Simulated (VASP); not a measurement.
# Sc (an interface model) in VASP: a series of runs

The runs below take Sc (an interface model) through relaxation of cell and atoms, single point, with PBE.

Everything below comes from runs of VASP 6.6.1. Logs are shortened: lines on timing, memory, paths and dates and some standing lists are left out, and cuts for length are marked.

## 1. The crystal as given

The cell holds a interface, 12 atoms: a = 3.319 Å, b = 3.319 Å, c = 30.993 Å, α = 90.00°, β = 90.00°, γ = 120.00°.

The cell was built by a generator and needn't be a form met in nature.

## 2. Relaxation of cell and atoms, PBE

File INCAR:

```
SYSTEM = Sc
ALGO = Normal ; EDIFF = 1E-7
EDIFFG = -0.01 ; ENCUT = 520
GGA = PE ; IBRION = 2
ISIF = 3 ; ISMEAR = 1
KPAR = 4 ; LASPH = .True.
LATTICE_CONSTRAINTS = .FALSE. .FALSE. .TRUE. ; LCHARG = .False.
LREAL = .False. ; LWAVE = .False.
NELM = 120 ; NSW = 90
PREC = Accurate ; SIGMA = 0.1
```

File KPOINTS:

```
k-points
0
Gamma
  16 16 3
  0 0 0
```

File POSCAR:

```
Sc
1.0
    3.3185146300      0.0000000000      0.0000000000
   -1.6592573100      2.8739180000      0.0000000000
    0.0000000000      0.0000000000     30.9930999300
Sc
12
Direct
    0.0000000000      0.0000000000      0.0000000000
    0.3333330000      0.6666670000      0.0833333300
    0.0000000000      0.0000000000      0.1666666700
    0.3333330000      0.6666670000      0.2500000000
    0.6666670000      0.3333330000      0.3333333300
    0.0000000000      0.0000000000      0.4166666700
    0.6666670000      0.3333330000      0.5000000000
    0.0000000000      0.0000000000      0.5833333300
    0.3333330000      0.6666670000      0.6666666700
    0.6666670000      0.3333330000      0.7500000000
    0.3333330000      0.6666670000      0.8333333300
    0.6666670000      0.3333330000      0.9166666700
```

Potentials or basis: VASP PAW PBE potentials, release 64 (Sc_sv).

Run with:

```
$ cat potpaw_PBE.64/Sc_sv/POTCAR > POTCAR
$ mpirun -np 4 vasp_std > vasp.out
```

OUTCAR:

```text
SYSTEM = Sc
   EDIFF = 1E-7
   EDIFFG = -0.01
   ENCUT = 520
   GGA = PE
   IBRION = 2
   ISIF = 3
   ISMEAR = 1
   LASPH = .True.
   LREAL = .False.
   NELM = 120
   NSW = 90
   PREC = Accurate

 ion  position               nearest neighbor table
   1  0.000  0.000  0.000-   2 3.22  12 3.22  12 3.22   2 3.22  12 3.22   2 3.22
   2  0.333  0.667  0.083-   1 3.22   3 3.22   1 3.22   1 3.22   3 3.22   3 3.22
   3  0.000  0.000  0.167-   4 3.22   2 3.22   4 3.22   4 3.22   2 3.22   2 3.22
   4  0.333  0.667  0.250-   3 3.22   5 3.22   5 3.22   3 3.22   3 3.22   5 3.22
   5  0.667  0.333  0.333-   4 3.22   4 3.22   6 3.22   6 3.22   6 3.22   4 3.22
   6  0.000  0.000  0.417-   7 3.22   5 3.22   7 3.22   7 3.22   5 3.22   5 3.22
   7  0.667  0.333  0.500-   6 3.22   8 3.22   6 3.22   8 3.22   6 3.22   8 3.22
   8  0.000  0.000  0.583-   7 3.22   9 3.22   7 3.22   7 3.22   9 3.22   9 3.22
   9  0.333  0.667  0.667-  10 3.22  10 3.22   8 3.22   8 3.22   8 3.22  10 3.22
  10  0.667  0.333  0.750-   9 3.22  11 3.22   9 3.22  11 3.22   9 3.22  11 3.22
  11  0.333  0.667  0.833-  10 3.22  10 3.22  12 3.22  12 3.22  10 3.22  12 3.22
  12  0.667  0.333  0.917-   1 3.22  11 3.22  11 3.22   1 3.22   1 3.22  11 3.22

  LATTYP: Found a hexagonal cell.
 ALAT       =     3.3185146300
 C/A-ratio  =     9.3394495386

  Lattice vectors:

 A1 = (   3.3185146300,   0.0000000000,   0.0000000000)
 A2 = (  -1.6592573100,   2.8739180000,   0.0000000000)
 A3 = (   0.0000000000,   0.0000000000,  30.9930999300)

Analysis of symmetry for initial positions (statically):
=====================================================================
 Subroutine PRICEL returns following result:

  LATTYP: Found a trigonal (rhomboedric) cell.
 ALAT       =    10.5071926464
 COS(alpha) =     0.9501248615

  Lattice vectors:

 A1 = (  -0.0000016559,   1.9159462913, -10.3310332067)
 A2 = (   1.6592556541,  -0.9579717087, -10.3310332067)
 A3 = (  -1.6592539982,  -0.9579745826, -10.3310335166)

   3 primitive cells build up your supercell.

 Routine SETGRP: Setting up the symmetry group for a
 hexagonal supercell.

 Subroutine GETGRP returns: Found 12 space group operations
 (whereof  6 operations were pure point group operations)
 out of a pool of 24 trial point group operations.

The static configuration has the point symmetry C_3v.
 The point group associated with its full space group is D_3d.

Analysis of symmetry for dynamics (positions and initial velocities):
=====================================================================
 Subroutine PRICEL returns following result:

  LATTYP: Found a trigonal (rhomboedric) cell.
 ALAT       =    10.5071926464
 COS(alpha) =     0.9501248615

  Lattice vectors:

 A1 = (  -0.0000016559,   1.9159462913, -10.3310332067)
 A2 = (   1.6592556541,  -0.9579717087, -10.3310332067)
 A3 = (  -1.6592539982,  -0.9579745826, -10.3310335166)

   3 primitive cells build up your supercell.

 Routine SETGRP: Setting up the symmetry group for a
 hexagonal supercell.

 Subroutine GETGRP returns: Found 12 space group operations
 (whereof  6 operations were pure point group operations)
 out of a pool of 24 trial point group operations.

The dynamic configuration has the point symmetry C_3v.
 The point group associated with its full space group is D_3d.

 Subroutine INISYM returns: Found 12 space group operations
 (whereof  6 operations are pure point group operations),
 and found     3 'primitive' translations

----------------------------------------------------------------------------------------

                                     Primitive cell

  volume of cell :      98.5284

  direct lattice vectors                    reciprocal lattice vectors
    -0.000001656  1.915946291-10.331033207    -0.000000298  0.347956868 -0.032265246
     1.659255654 -0.957971709-10.331033207     0.301340245 -0.173978171 -0.032265246
    -1.659253998 -0.957974583-10.331033517    -0.301339937 -0.173978692 -0.032265246

  length of vectors
    10.507192646 10.507192120 10.507192425     0.349449607  0.349450129  0.349450124

  position of ions in fractional coordinates (direct lattice)
     0.000000000  0.000000000  0.000000000
     0.583333330  0.583333330  0.583333330
     0.833333330  0.833333330  0.833333330
     0.416666670  0.416666670  0.416666670

  ion indices of the primitive-cell ions
   primitive index   ion index
                 1           1
                 2           6
                 3           3
                 4           8

----------------------------------------------------------------------------------------

 KPOINTS: k-points

Automatic generation of k-mesh.
 Grid dimensions read from file:
 generate k-points for:   16   16    3

 Generating k-lattice:

  Cartesian coordinates                     Fractional coordinates (reciprocal lattice)
     0.018833727  0.010873657  0.000000000     0.062500000  0.000000000  0.000000000
     0.000000000  0.021747315  0.000000000     0.000000000  0.062500000  0.000000000
     0.000000000  0.000000000  0.010755082     0.000000000  0.000000000  0.333333333

  Length of vectors
     0.021747315  0.021747315  0.010755082

  Shift w.r.t. Gamma in fractional coordinates (k-lattice)
     0.000000000  0.000000000  0.000000000

 Subroutine IBZKPT returns following result:
 ===========================================

 Found     81 irreducible k-points:

 Following reciprocal coordinates:
            Coordinates               Weight
  0.000000  0.000000  0.000000      1.000000
  0.062500  0.000000  0.000000      6.000000
  0.125000  0.000000  0.000000      6.000000
  0.187500  0.000000  0.000000      6.000000
  0.250000  0.000000  0.000000      6.000000
  0.312500  0.000000  0.000000      6.000000
[... 16 lines left out ...]
  0.187500  0.187500  0.000000      6.000000
  0.250000  0.187500  0.000000     12.000000
 [... further k-points ...]
   k-points           NKPTS =     81   k-points in BZ     NKDIM =     81   number of bands    NBANDS=     79
   number of dos      NEDOS =    301   number of ions     NIONS =     12
   total plane-waves  NPLWV = 188160
   dimension x,y,z NGX =    28 NGY =   28 NGZ =  240
   dimension x,y,z NGXF=    56 NGYF=   56 NGZF=  480
   ions per type =              12
   NGX,Y,Z   is equivalent  to a cutoff of  14.03, 14.03, 12.87 a.u.
   NGXF,Y,Z  is equivalent  to a cutoff of  28.05, 28.05, 25.75 a.u.
 SYSTEM =  Sc
   PREC   = accura    normal or accurate (medium, high low for compatibility)
   ISTART =      0    job   : 0-new  1-cont  2-samecut
   ICHARG =      2    charge: 1-file 2-atom 10-const
   ISPIN  =      1    spin polarized calculation?
   LNONCOLLINEAR =      F non collinear calculations
   LSORBIT =      F    spin-orbit coupling
   LASPH  =      T    aspherical Exc in radial PAW
   ENCUT  =  520.0 eV  38.22 Ry    6.18 a.u.   6.17  6.17 57.63*2*pi/ulx,y,z
   NELM   =    120;   NELMIN=  2; NELMDL= -5     # of ELM steps
   EDIFF  = 0.1E-06   stopping-criterion for ELM
   LREAL  =      F    real-space projection
   EDIFFG = -.1E-01   stopping-criterion for IOM
   NSW    =     90    number of steps for IOM
   IBRION =      2    ionic relax: 0-MD 1-quasi-New 2-CG
   NFREE  =      1    steps in history (QN), initial steepest desc. (CG)
   ISIF   =      3    stress and relaxation
   ISYM   =      2    0-nonsym 1-usesym 2-fastsym
   POTIM  = 0.5000    time-step for ionic-motion
   TEBEG  =    0.0;   TEEND  =   0.0 temperature during run
   PSTRESS=    0.0 pullay stress
   NELECT =     132.0000    total number of electrons
   NUPDOWN=      -1.0000    fix difference up-down
   EMIN   =  10.00;   EMAX   =-10.00  energy-range for DOS
   EFERMI =   0.00;   METHOD = LEGACY
   ISMEAR =     1;   SIGMA  =   0.10  broadening in eV -4-tet -1-fermi 0-gaus
   EFERMI_NEDOS =   21; number of points for ismear=-14 and -15
   IALGO  =     38    algorithm
   IMIX   =      4    mixing-type and parameters
     AMIX     =   0.40;   BMIX     =  1.00
     AMIX_MAG =   1.60;   BMIX_MAG =  1.00
  volume/ion in A,a.u.               =      24.63       166.23
  Fermi-wavevector in a.u.,A,eV,Ry     =   1.251330  2.364670 21.304358  1.565826
  Thomas-Fermi vector in A             =   2.385282
   LORBIT       =      0    0 simple, 1 ext, 2 COOP (PROOUT), +10 PAW based schemes
   GGA     = PE    functional components
   LHFCALC =     F    Hartree Fock is set to
   AEXX    =    0.0000 exact exchange contribution
   IVDW    =     0    specifies the selected vdW correction
   LEPSILON=     F    determine dielectric tensor
   LRPA    =     F    only Hartree local field effects (RPA)
 conjugate gradient relaxation of ions
 non-spin polarized calculation
 Methfessel and Paxton  Order N= 1 SIGMA  =   0.10
  energy-cutoff  :      520.00
  volume of cell :      295.59
 maximum number of plane-waves:      8004
 NGX is ok and might be reduce to    28
   NGX = 13   NGY = 13   NGZ =115

--------------------------------------- Ionic step        1  -------------------------------------------

 number of electron     131.9999980 magnetization

 Free energy of the ion-electron system (eV)
  ---------------------------------------------------
  ext. energy  EPLUGINS =         0.00000000
  ---------------------------------------------------
  free energy    TOTEN  =       -74.66816779 eV

  energy without entropy =      -74.66407121  energy(sigma->0) =      -74.66680226

------------------------ aborting loop because EDIFF is reached ----------------------------------------

  FORCE on cell =-STRESS in cart. coord.  units (eV):
  Direction    XX          YY          ZZ          XY          YZ          ZX
  --------------------------------------------------------------------------------------
  -------------------------------------------------------------------------------------
  Total       -0.9649801     -0.9649801      1.7250653     -0.0000000      0.0000000     -0.0000000
  in kB       -5.2305313     -5.2305314      9.3504604     -0.0000000      0.0000000     -0.0000000
  external PRESSURE =      -0.3702007 kB  Pullay stress =       0.0000000 kB
[... 215 lines left out ...]
  energy  without entropy=      -74.6832096983  energy(sigma->0) =      -74.68670592

--------------------------------------- Ionic step        6  -------------------------------------------

 number of electron     132.0000009 magnetization

 Free energy of the ion-electron system (eV)
  ---------------------------------------------------
  ext. energy  EPLUGINS =         0.00000000
  ---------------------------------------------------
  free energy    TOTEN  =       -74.68850748 eV

  energy without entropy =      -74.68326129  energy(sigma->0) =      -74.68675875

 E-fermi :   3.6658     XC(G=0):  -9.8419

 val. band max:        3.6654402963   @ k =   0.3750   0.2500   0.3333
 cond. band min:       3.6675894803   @ k =   0.3750   0.1875   0.0000
 fundamental gap:      0.0021491840
 Fermi energy:         3.6657668304

 k-point     1 :       0.0000    0.0000    0.0000
  band No.  band energies     occupation
      1     -45.8225      2.00000
      2     -45.8219      2.00000
      3     -45.8219      2.00000
      4     -45.7938      2.00000
      5     -45.7938      2.00000
      6     -45.7928      2.00000
[... 1933 lines left out ...]
     77       4.5925     -0.00000
     78       4.6331     -0.00000

 [... further k-points ...]

 [bands above 78 left out]

------------------------ aborting loop because EDIFF is reached ----------------------------------------

  FORCE on cell =-STRESS in cart. coord.  units (eV):
  Direction    XX          YY          ZZ          XY          YZ          ZX
  --------------------------------------------------------------------------------------
  -------------------------------------------------------------------------------------
  Total       -1.4016901     -1.4016901      0.0846163     -0.0000000      0.0000000     -0.0000000
  in kB       -7.5297666     -7.5297667      0.4545518     -0.0000000      0.0000000     -0.0000000
  external PRESSURE =      -4.8683272 kB  Pullay stress =       0.0000000 kB
[... 27 lines left out ...]
  FREE ENERGIE OF THE ION-ELECTRON SYSTEM (eV)
  ---------------------------------------------------
  free  energy   TOTEN  =       -74.6885074792 eV

  energy  without entropy=      -74.6832612922  energy(sigma->0) =      -74.68675875

 reached required accuracy - stopping structural energy minimisation
```

Wall time 31 min (4 MPI ranks of Intel Xeon 6975P-C (Granite Rapids), shared host); peak memory 1.3 GiB.

What came out:

```
Free energy                            : -74.6885 eV
Relaxed volume                         : 24.85 Å³/atom
Relaxed cell                           : a = 3.319 Å, b = 3.319 Å, c = 31.273 Å, α = 90.00°, β = 90.00°, γ = 120.00°
Space group after relaxing (to 0.05 Å) : R-3m (No. 166)
Energy gained by relaxing              : 1.7 meV/atom
Ionic steps                            : 6
Pressure after relaxing                : -0.5 GPa
Largest force after relaxing           : 0.009 eV/Å
Band gap on the k mesh                 : none (metal or under the smearing width)
```

Forces in eV/Å, atoms in the order of the input:
```
Sc   0.000  0.000  0.009
Sc   0.000  0.000 -0.006
Sc   0.000  0.000  0.006
Sc   0.000  0.000 -0.009
Sc   0.000  0.000  0.009
Sc   0.000  0.000 -0.006
Sc   0.000  0.000  0.006
Sc   0.000  0.000 -0.009
Sc   0.000  0.000  0.009
Sc   0.000  0.000 -0.006
Sc   0.000  0.000  0.006
Sc   0.000  0.000 -0.009
```

Stress tensor (GPa, compression positive):
```
-0.75  0.00  0.00
 0.00 -0.75  0.00
 0.00  0.00  0.05
```

Step by step:
| step | energy change (eV) | largest force (eV/Å) | pressure (GPa) | volume (Å³) |
| --- | --- | --- | --- | --- |
| 1 | 0.0000 | 0.1069 | -0.04 | 295.59 |
| 2 | -0.0122 | 0.0799 | -0.40 | 297.64 |
| 3 | -0.0149 | 0.0617 | -0.64 | 299.07 |
| 4 | -0.0177 | 0.0428 | -0.60 | 298.82 |
| 5 | -0.0203 | 0.0143 | -0.51 | 298.34 |
| 6 | -0.0203 | 0.0092 | -0.49 | 298.25 |

Final structure:
```cif
data_structure
_symmetry_space_group_name_H-M 'P 1'
_symmetry_Int_Tables_number 1
_cell_length_a 3.3185
_cell_length_b 3.3185
_cell_length_c 31.2725
_cell_angle_alpha 90.000
_cell_angle_beta 90.000
_cell_angle_gamma 120.000
_cell_volume 298.25
loop_
_atom_site_label
_atom_site_type_symbol
_atom_site_fract_x
_atom_site_fract_y
_atom_site_fract_z
_atom_site_occupancy
Sc1 Sc 0.00000 0.00000 0.00063 1
Sc2 Sc 0.33333 0.66667 0.08406 1
Sc3 Sc 0.00000 0.00000 0.16594 1
Sc4 Sc 0.33333 0.66667 0.24937 1
Sc5 Sc 0.66667 0.33333 0.33396 1
Sc6 Sc 0.00000 0.00000 0.41740 1
Sc7 Sc 0.66667 0.33333 0.49927 1
Sc8 Sc 0.00000 0.00000 0.58270 1
Sc9 Sc 0.33333 0.66667 0.66730 1
Sc10 Sc 0.66667 0.33333 0.75073 1
Sc11 Sc 0.33333 0.66667 0.83260 1
Sc12 Sc 0.66667 0.33333 0.91604 1
```

Levels at points of the mesh, in eV from the Fermi level:
```csv
k point,band 64,band 65,band 66,band 67,band 68,band 69
"(0.00, 0.00, 0.00)",0.61,0.61,0.89,0.92,1.30,1.30
"(0.50, 0.00, 0.00)",-0.41,-0.41,-0.29,-0.18,-0.18,-0.07
```

## 3. Single point, PBE

This run uses another cell than the first one, of 24.85 Å³/atom, 1.009 times its volume.

File INCAR:

```
SYSTEM = Sc
PREC = Accurate
ENCUT = 520
EDIFF = 1E-7
ISMEAR = 1
SIGMA = 0.1
LREAL = .FALSE.
LASPH = .TRUE.
NELM = 60
ALGO = Normal
ISIF = 2
LWAVE = .FALSE.
LCHARG = .FALSE.
GGA = PE
KPAR = 4
```

File KPOINTS:

```
regular mesh
0
G
  16 16 3
  0 0 0
```

File POSCAR:

```
Sc                                      
1.0
    3.3185146300      0.0000000000      0.0000000000
   -1.6592573100      2.8739180000      0.0000000000
    0.0000000000      0.0000000000     31.2725253806
  Sc            
    12
Direct
     1.0000000000000000    0.0000000000000000    0.0006286235917204
     0.3333330000000032    0.6666669999999968    0.0840649101186867
     0.0000000000000000    0.0000000000000000    0.1659350898813133
     0.3333330000000032    0.6666669999999968    0.2493713764082796
     0.6666669999999968    0.3333330000000032    0.3339619535917225
     0.0000000000000000    0.0000000000000000    0.4173982501186826
     0.6666669999999968    0.3333330000000032    0.4992684198813153
     1.0000000000000000    1.0000000000000000    0.5827047064082816
     0.3333330000000032    0.6666669999999968    0.6672952935917184
     0.6666669999999968    0.3333330000000032    0.7507315801186846
     0.3333330000000032    0.6666669999999968    0.8326017498813175
     0.6666669999999968    0.3333330000000032    0.9160380464082775
```

Potentials or basis: VASP PAW PBE potentials, release 64 (Sc_sv).

Run with:

```
$ cat potpaw_PBE.64/Sc_sv/POTCAR > POTCAR
$ mpirun -np 4 vasp_std > vasp.out
```

It took 8.6 min on 4 MPI ranks of Intel Xeon 6975P-C (Granite Rapids), shared host; peak memory 1.3 GiB.

The run converged. Its results:

```yaml
Free_energy: -74.6896 eV
Pressure: -0.5 GPa
Largest_force: 0.009 eV/Å
Band_gap_on_the_k_mesh: none (metal or under the smearing width)
```

Forces on the atoms (eV/Å):
```
Sc   0.000  0.000  0.009
Sc   0.000  0.000 -0.005
Sc   0.000  0.000  0.005
Sc   0.000  0.000 -0.009
Sc   0.000  0.000  0.009
Sc   0.000  0.000 -0.005
Sc   0.000  0.000  0.005
Sc   0.000  0.000 -0.009
Sc   0.000  0.000  0.009
Sc   0.000  0.000 -0.005
Sc   0.000  0.000  0.005
Sc   0.000  0.000 -0.009
```

Stress tensor (GPa, compression positive):
```
-0.75  0.00  0.00
 0.00 -0.75  0.00
 0.00  0.00  0.05
```

Levels at points of the mesh, in eV from the Fermi level:
| k point | band 62 | band 63 | band 64 | band 65 | band 66 | band 67 | band 68 | band 69 | band 70 | band 71 |
| --- | --- | --- | --- | --- | --- | --- | --- | --- | --- | --- |
| (0.00, 0.00, 0.00) | 0.42 | 0.48 | 0.61 | 0.61 | 0.89 | 0.92 | 1.30 | 1.30 | 1.42 | 1.42 |
| (0.50, 0.00, 0.00) | -0.50 | -0.50 | -0.41 | -0.41 | -0.29 | -0.18 | -0.18 | -0.07 | 0.05 | 0.05 |
